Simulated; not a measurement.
# Ga2AsP: the cost of one run

The runs shown are made with an electronic-structure code. PAW datasets, plane waves. No spin polarisation. The prototype was imposed, so other structures may be more stable.

## 1. The structure to begin with

The cell was relaxed beforehand with r2SCAN.

The symmetry is R3m (No. 160, trigonal); conventional cell a = 3.930 Å, c = 19.260 Å, 21.47 Å³ an atom. Near P stand 4 Ga at 2.36–2.39 Å; near As stand 4 Ga at 2.42–2.45 Å; near Ga stand 3 P at 2.39 Å and 1 As at 2.45 Å; near Ga stand 1 P at 2.36 Å and 3 As at 2.42 Å.

Coordinates:

```
P As Ga
1.0
     1.96493    1.13445    6.41996
    -1.96493    1.13445    6.41996
     0.00000   -2.26890    6.41996
P As Ga
1 1 2
Direct
  0.99995 0.99995 0.99995
  0.50012 0.50012 0.50012
  0.62739 0.62739 0.62739
  0.12254 0.12254 0.12254
```

## 2. PBE band path

The input, input.yaml:

```yaml
crystal:
  lattice:
    - [1.9649260703, 1.1344505957, 6.4199613427]
    - [-1.9649260703, 1.1344505957, 6.4199613427]
    - [0.0, -2.2689011913, 6.4199613427]
  atoms:
    - { symbol: P, position: [-5.05146e-05, -5.05146e-05, -5.05146e-05] }
    - { symbol: As, position: [0.5001237222, 0.5001237222, 0.5001237222] }
    - { symbol: Ga, position: [0.6273892173, 0.6273892173, 0.6273892173] }
    - { symbol: Ga, position: [0.1225375751, 0.1225375751, 0.1225375751] }
kpoints:
  mp_grid: { grid: [8, 8, 8] }
  band_path:
    path:
      - [[0.0, 0.0, 0.0], [-0.5, -0.5, -0.5], [-0.5, -0.1874835203602, -0.8125164796398]]
      - [[-0.1874835203602, 0.1874835203602, -0.5], [1.48631824733e-16, 1.839713211937e-16, -0.5], [0.0, 0.0, 0.0], [9.348165754525e-17, 0.3437417601801, -0.3437417601801]]
      - [[-0.3437417601801, 1.251552392644e-16, -0.6562582398199], [-0.5, 1.462434780673e-16, -0.5], [0.0, 0.0, 0.0]]
    npoints: 10
hamiltonian:
  xc: pbe
scf:
  occupations: { method: fermi_dirac, width: 0.02 }
  n_extra_bands: 5
output:
  forces: true
  stress: true
  eigenvalues: true
  write_density: true
  write_potential: true
  elf: true
  volumetric_format: npy
```

Run with:

```bash
> dft run input.yaml --threads 2 --pin off --max-ram 2211MiB --backend cpu --events-out ev --progress --plain --runs-dir out
```

Q: Estimate wall time and peak memory on 2 threads of Arm Neoverse V1, shared host.

About 16 s, with a peak of 0.43 GiB.
